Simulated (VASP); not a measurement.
Wanted: the native input for a VASP 6.6.1 run.

* Task: electric field gradients
* Functional: PBE
* Potentials or basis: VASP PAW PBE potentials, release 64 (Zn, F)
* Cutoff: 520 eV
* k mesh: 12 × 12 × 12
* Occupations: fermi-dirac, width 0.08 eV
* Spin: no spin polarisation
* Dipole correction: no
* Further INCAR settings: ALGO = Fast; EDIFF = 1e-08; NBANDS = 20

The structure of ZnF2 lies in POSCAR:

```
ZnF2
1.0
    0.0000000000      2.5391865290      2.5391865290
    2.5391865290      0.0000000000      2.5391865290
    2.5391865290      2.5391865290      0.0000000000
Zn F
1 2
Direct
    0.0000000000      0.0000000000      0.0000000000
    0.2500000000      0.2500000000      0.2500000000
    0.7500000000      0.7500000000      0.7500000000
```

The cell comes from a database or a generator and needn't be the stable form of this composition.

One way to write it, as run:

INCAR

```
SYSTEM = ZnF2
PREC     = Accurate       ! precision mode
ENCUT    = 520            ! plane-wave cutoff, eV
EDIFF    = 1E-8           ! SCF threshold, eV
ISMEAR   = -1             ! smearing method
SIGMA    = 0.08           ! smearing width, eV
LREAL    = .FALSE.        ! projectors in reciprocal space
LASPH    = .TRUE.         ! aspherical terms in the spheres
NELM     = 100            ! most SCF steps
ALGO     = Fast           ! electronic algorithm
ISIF     = 2              ! what is computed and relaxed
LWAVE    = .FALSE.        ! write WAVECAR
LCHARG   = .FALSE.        ! write CHGCAR
GGA      = PE             ! functional
LEFG     = .TRUE.       
NBANDS   = 20             ! bands
```

KPOINTS

```
Automatic mesh
0
G
  12 12 12
  0 0 0
```

Potentials or basis: VASP PAW PBE potentials, release 64 (Zn, F).

Command:

```bash
$ cat potpaw_PBE.64/Zn/POTCAR potpaw_PBE.64/F/POTCAR > POTCAR
$ mpirun -np 1 vasp_std > vasp.out
```

Results of the run:

| Item | Value |
| --- | --- |
| Pressure | 0.3 GPa |
| Band gap on the k mesh | 3.25 eV, indirect (least direct gap 4.00 eV) |

Wall time 53 s on 1 thread of Intel(R) Xeon(R) Platinum 8488C (Sapphire Rapids), on a shared host, peak memory 0.18 GiB.
